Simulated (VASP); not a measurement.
Wanted: the native input for a VASP 6.6.1 run.

- Task: single point
- Functional: r2SCAN
- Potentials or basis: VASP PAW PBE potentials, release 64 (Al, As)
- Cutoff: 520 eV
- k mesh: 12 × 12 × 4
- Occupations: fermi-dirac, width 0.02 eV
- Spin: no spin polarisation
- Dipole correction: no
- Further INCAR settings: ALGO = Normal; EDIFF = 1e-06; NBANDS = 16

AlAs:

```
Al As
1.0
     3.75797    0.00000    0.00000
    -1.87899    3.25450    0.00000
     0.00000    0.00000    5.90689
Al As
2 2
Direct
  0.00000 0.00000 0.00000
  0.00000 0.00000 0.50000
  0.33333 0.66667 0.25000
  0.66667 0.33333 0.75000
```

The cell was built by a generator and needn't be a form met in nature.

One way to write it, as run:

POSCAR

```
AlAs
1.0
    3.7579709011      0.0000000000      0.0000000000
   -1.8789854506      3.2544982670      0.0000000000
    0.0000000000      0.0000000000      5.9068880473
Al As
2 2
Direct
    0.0000000000      0.0000000000      0.0000000000
    0.0000000000      0.0000000000      0.5000000000
    0.3333333333      0.6666666667      0.2500000000
    0.6666666667      0.3333333333      0.7500000000
```

INCAR.step1

```
SYSTEM = AlAs
PREC     = Accurate       ! precision mode
ENCUT    = 520            ! plane-wave cutoff, eV
ISMEAR   = -1             ! smearing method
SIGMA    = 0.02           ! smearing width, eV
LREAL    = .False.        ! projectors in reciprocal space
LASPH    = .True.         ! aspherical terms in the spheres
NELM     = 100            ! most SCF steps
NBANDS   = 16             ! bands
GGA      = PE             ! functional
ALGO     = Normal         ! electronic algorithm
EDIFF    = 1E-4           ! SCF threshold, eV
LWAVE    = .True.         ! write WAVECAR
LCHARG   = .False.        ! write CHGCAR
```

INCAR.step2

```
SYSTEM = AlAs
PREC     = Accurate       ! precision mode
ENCUT    = 520            ! plane-wave cutoff, eV
EDIFF    = 1E-6           ! SCF threshold, eV
ISMEAR   = -1             ! smearing method
SIGMA    = 0.02           ! smearing width, eV
LREAL    = .False.        ! projectors in reciprocal space
LASPH    = .True.         ! aspherical terms in the spheres
NELM     = 100            ! most SCF steps
ALGO     = Normal         ! electronic algorithm
ISIF     = 2              ! what is computed and relaxed
LWAVE    = .False.        ! write WAVECAR
LCHARG   = .False.        ! write CHGCAR
METAGGA  = R2SCAN         ! meta-GGA
LMIXTAU  = .True.       
NBANDS   = 16             ! bands
ISTART   = 1
```

KPOINTS

```
regular mesh
0
Gamma
  12 12 4
  0 0 0
```

Potentials or basis: VASP PAW PBE potentials, release 64 (Al, As).

Command:

```bash
$ cat potpaw_PBE.64/Al/POTCAR potpaw_PBE.64/As/POTCAR > POTCAR
$ cp INCAR.step1 INCAR
$ mpirun -np 1 vasp_std > vasp.out
$ cp INCAR.step2 INCAR
$ mpirun -np 1 vasp_std > vasp.out
```

Results of the run:

The pressure is 0.0 GPa and the band gap on the k mesh is none (metal or under the smearing width).

Caveat: the PAW data sets were made with another functional, which shifts forces and pressure a little.

It took 100 s on 1 thread of Intel(R) Xeon(R) 6975P-C (Granite Rapids) (shared host), peak memory 0.22 GiB.
